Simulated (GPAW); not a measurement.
Runs of GPAW 26.7.0 on ZrAs. Symmetry: P6mm, No. 183, hexagonal system. Conventional cell: a = 2.949 Å, b = 2.949 Å, c = 5.810 Å, α = 90.00°, β = 90.00°, γ = 120.00°. Zr (site symmetry 6mm) has 1 As at 2.34 Å as nearest neighbours. Around As (site symmetry 6mm) lie 1 Zr at 2.34 Å. The cell was built by a generator and needn't be a form met in nature.

```tsv
task	level	potentials or basis	U	k mesh	cutoff (eV)	smearing	mesh quality	gap on the mesh (eV)	pressure (GPa)	largest force (eV/Å)
electron localisation function	PBEsol	PAW data sets generated in the run's folder for this functional, pw	-	5 × 5 × 3	510	fermi-dirac 0.01 eV	coarse	none	14.7	3.61
single point	r2SCAN+U	GPAW PAW data sets (gpaw-data 1.2.1), pw	Zr d U = 1 eV	10 × 10 × 5	600	fermi-dirac 0.05 eV	not flagged	none	17.4	(a)
single point	r2SCAN	GPAW PAW data sets (gpaw-data 1.2.1), pw	-	10 × 10 × 5	600	fermi-dirac 0.05 eV	not flagged	none	15.8	4.79
single point	r2SCAN+U	GPAW PAW data sets (gpaw-data 1.2.1), pw	Zr d U = 4 eV	10 × 10 × 5	600	fermi-dirac 0.05 eV	not flagged	none	22.1	(b)
single point	r2SCAN+U	GPAW PAW data sets (gpaw-data 1.2.1), pw	Zr d U = 6 eV	10 × 10 × 5	600	fermi-dirac 0.05 eV	not flagged	none	25.6	5.28
```

Alike in all rows: no spin polarisation; cell as given.

Fill in the values left out.

(a) 4.89; (b) 5.20.

Caveats: some runs use coarse meshes; the PAW data sets were made with another functional, which shifts forces and pressure a little (some runs); U without spin polarisation on a metal has little footing (some runs); the U is typed as a test and isn't derived for this compound (some runs); the cutoff is short for stress and forces, so pressures can be off by a GPa or more (some runs); this functional lacks dispersion, which binds the layers, so the pressure and a relaxed spacing across them are unreliable (some runs).

A k mesh can miss the band edges, and the runs leave out spin-orbit coupling on As, Zr.

A gap of «none» marks a metal or a gap under the smearing width.

Run times: 5 timed runs behind this (inputs of 2 atoms) needed 8 to 87 s of wall time each (median 69 s), on one thread of Arm Neoverse V2 or Intel Xeon Platinum 8375C (Ice Lake). For example: r2SCAN single point, 69 s; r2SCAN+U single point (3 runs), 65 to 87 s each. The times give a sense of scale, and aren't a controlled comparison. The hosts were shared with other jobs.
